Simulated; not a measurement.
The computed numbers are results of PBEsol, scalar-relativistic (no spin polarisation) in a plane-wave PAW code at 420 eV, Γ-centred 8×8×8 mesh, 0.05 eV Gaussian smearing; PAW files: the program's generated set soft_2.

A compound Na2X has these computed properties.

- Space group: Fm-3m (No. 225)
- Conventional cell: a = 7.250 Å, b = 7.250 Å, c = 7.250 Å, α = 90.00°, β = 90.00°, γ = 90.00°
- Volume: 31.76 Å³/atom
- Band gap: 2.02 eV
- Smallest direct gap: 2.02 eV
- Formation energy from the elements (0 K, uncorrected): -0.90 eV/atom
- Bulk modulus (Birch–Murnaghan): 20 GPa
- Pressure derivative B0′: 4.3
- Shear modulus (Hill): 11.4 GPa
- Young's modulus: 29 GPa
- Poisson's ratio: 0.26
- Elastically stable: yes

Sites: Na on 8c, X on 4a.

Q: Which element is X?
A. Sn
B. Sb
C. I
D. Te

A: D. X is Te, so the compound is Na2Te.

The start was a prototype's sites filled with these elements; the Crystallography Open Database holds the compound in this structure.

Kohn–Sham gaps of semilocal functionals lie under measured ones, often by a third or more. Scalar-relativistic only: spin–orbit splittings of the heavy atoms' levels are missing.

Wall times with 3 atoms in the input, where recorded: PBEsol single point (5 runs), 0.53 to 1.5 s each; PBEsol elastic-constant run, 10 s. They ran on 4 threads (processor not recorded). Each time covers all that its run computed. The program was a development build.
